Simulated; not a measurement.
# Cd3HgO4: stable or not

It was reached by relaxing an invented guess, and it needn't be the stable form of this composition.

Computed with DFT PBE, scalar-relativistic, plane waves, PAW. Plane waves to 420 eV, an 8×8×8 mesh through Γ for the 8-atom cell and 0.10 eV Gaussian smearing; no spin polarisation.

Space group Pm-3m (No. 221). a = 4.809 Å, b = 4.809 Å, c = 4.809 Å, α = 90.00°, β = 90.00°, γ = 90.00°
```
atom  site  symmetry       x       y       z
  Cd    3c    4/mm.m  0.5000  0.0000  0.5000
  Hg    1a      m-3m  0.0000  0.0000  0.0000
   O    3d    4/mm.m  0.0000  0.5000  0.0000
   O    1b      m-3m  0.5000  0.5000  0.5000
```

Formation energies are uncorrected and refer to the elements' standard structures at the same level (O₂ as a molecule). The references include crystalline Hg.

**Question.** These tests were run: energy against the elements; random kick, then relaxation without symmetry; phonons on a 2×2×2 q mesh. What do they show?

**Answer.**

```json
{"test": "energy against the elements", "result": "−0.78 eV/atom"}
{"test": "random kick, then relaxation without symmetry", "result": "returns"}
{"test": "phonons on a 2×2×2 q mesh", "result": "imaginary modes down to 119i cm⁻¹"}
```

It fails one test: phonons on a 2×2×2 q mesh. So it isn't even a local minimum.

Spin–orbit coupling, which can matter for Hg, is left out. The kick test ran on a coarse mesh. The run for the phonons used an 8×8×8 k mesh and Fermi–Dirac smearing of 0.15 eV.

Wall times, where recorded: PBE single point (8 atoms), 0.72 s; PBE cell relaxation (8 atoms), 4.5 s; PBE phonon run, 8.2 min. They ran on 4 threads of Intel Xeon 6975P-C (Granite Rapids). Launch command: `dft run input.yaml --threads 4 --pin off --max-ram 8192MiB --backend cpu --events-out ev --progress --plain --runs-dir out`. The times give a sense of scale, and aren't a controlled comparison. The hosts were shared, and the program was a development build.
